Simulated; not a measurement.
**GdB6 (CaB6-type structure)**

Level of theory: DFT, PBE, scalar-relativistic, collinear spin; plane waves to 420 eV with PAW datasets, Γ-centred 8×8×8 mesh, 0.05 eV Gaussian smearing. The datasets are the program's generated set soft_2.

```yaml
crystal:
  lattice:
    - [4.11311, 0.00000, 0.00000]
    - [0.00000, 4.11311, 0.00000]
    - [0.00000, 0.00000, 4.11311]
  atoms:
    - { symbol: Gd, position: [0.00000, 0.00000, 0.00000] }
    - { symbol: B, position: [0.19918, 0.50000, 0.50000] }
    - { symbol: B, position: [0.80082, 0.50000, 0.50000] }
    - { symbol: B, position: [0.50000, 0.50000, 0.19918] }
    - { symbol: B, position: [0.50000, 0.50000, 0.80082] }
    - { symbol: B, position: [0.50000, 0.19918, 0.50000] }
    - { symbol: B, position: [0.50000, 0.80082, 0.50000] }
```

The start was a prototype's sites filled with these elements; the Crystallography Open Database holds the compound in this structure.

Magnetic state: ferromagnetic, site spin moments Gd 6.76 μB.

The run above is the reference. The same cell was run again with other input settings; several of them aren't fit for production, so the rows show the settings' effect and aren't properties of the material.

```tsv
keys changed	outcome	ΔE (meV/atom)	P (GPa)	gap on the mesh (eV)	cell moment (μB)	largest force component (eV/Å)	SCF iterations	rough core-seconds	new warnings
none (reference)	converged	0.0	0.0	metal	6.78	0.000	–	–	–
hamiltonian.dispersion: "d3bjatm"	converged	–	-3.6	metal	6.78	0.001	11	6	–
scf.occupations.method: "gaussian" → "cold"; scf.occupations.width: 0.05 → 0.15; basis.ecutwfc: 420 → "18.4 Ry"	converged	404.2	0.8	metal	6.56	0.238	14	4	cutoff below recommended
basis.ecutwfc: 420 → "300 eV"; kpoints.mp_grid.grid: [8, 8, 8] → [3, 3, 3]	converged	75.0	0.1	metal	6.44	0.235	10	1.2	cutoff below recommended
scf.mixing.algorithm: "msr1"; scf.mixing.beta: 0.7	converged	0.0	0.0	metal	6.78	0.000	10	6	–
scf.convergence.dr2_threshold: 1e-09	converged	0.0	0.0	metal	6.78	0.000	12	6	stress scf threshold loose
```

ΔE is the energy with the smearing extrapolated to zero. It is left out where the change alters the Hamiltonian or the spin treatment. The varied runs start from atomic densities (corrected by the program's trained start where that serves), with the default search for lower states unless a row changes it, while the reference went on from a saved state, so a magnet may end in another state whatever the setting.

**Question.** What happens with these changes: hamiltonian.xc: "pbe" → "lda"; kpoints.mp_grid.shift: [0.5, 0.5, 0.5]?

**Answer.** outcome converged, P (GPa) -7.7, gap on the mesh (eV) metal, cell moment (μB) 6.74, largest force component (eV/Å) 0.176, SCF iterations 10, rough core-seconds 4.

**Question.** What happens with these changes: kpoints.mp_grid.shift: [0.5, 0.5, 0.5]; hamiltonian.hubbard: {"sites": [{"species": "Gd", "l": "f", "u_eff": 4.0}], "double_counting": "fll"}?

**Answer.** outcome converged, P (GPa) -0.5, gap on the mesh (eV) metal, cell moment (μB) 7.05, largest force component (eV/Å) 0.015, SCF iterations 10, rough core-seconds 5, new warnings filled band counts differ across k points.

The pair part of a dispersion correction pulls inward (a three-body part mostly pushes out), and in metals and ionic crystals with large ions it often overbinds.

2 further runs (cut off, refused for memory, with changed atoms or starts, or in doubt) are left out.

Of the reference: Without a U the 4f levels of Gd lie too near the Fermi level, so their share of the states there, and what hangs on it, is overstated. Spin–orbit coupling, which matters for such heavy elements, is left out. The run wasn't fully tested for a lower electronic state. Site moments are of spin, integrated over atomic spheres. No antiparallel order was tried.

Hardware for the timed runs behind this: 4 threads of Intel Xeon 6975P-C (Granite Rapids). The hosts were shared with other jobs. The program was a development build.
